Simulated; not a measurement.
# LuTe with hamiltonian.pseudopotentials, magnetization, hamiltonian.xc, scf.convergence.dr2_threshold changed

All numbers are calculated (PBEsol, no spin polarisation, no spin-orbit coupling; PAW set soft_2, 420 eV, k-mesh 10×10×10), not measured. These are the settings of the reference run.

Cell:

```
Lu Te
1.0
     0.00000    2.97534    2.97534
     2.97534    0.00000    2.97534
     2.97534    2.97534    0.00000
Lu Te
1 1
Cartesian
  2.9753 2.9753 2.9753
  0.0000 0.0000 0.0000
```

The reference run of this cell is solved again as a single point with these keys changed:

| key | reference run | changed run |
| --- | --- | --- |
| hamiltonian.pseudopotentials | not typed | {kind: paw_fr} |
| magnetization | not typed | {noncollinear: true, spin_orbit: true} |
| hamiltonian.xc | pbesol | lda |
| scf.convergence.dr2_threshold | not typed | 1e-09 |

Q: Does this change matter?

A: 

```
            quantity  reference run  changed run
      pressure (GPa)            0.0         -2.5
largest force (eV/Å)           0.00         0.00
gap on the mesh (eV)           0.00         0.00
```

The Hamiltonian isn't the same, so energies aren't compared. It took 11 iterations.

Caveats: a single point, atoms not relaxed again.

Run times: of two timed runs behind this (inputs of 2 atoms), the shorter took 1.5 s of wall time and the longer 1.7 s, on 8 threads of AMD EPYC 9R45 (Zen 5). Among them: PBEsol cell relaxation, 1.5 s. The hosts were shared with other jobs. The program was a development build.
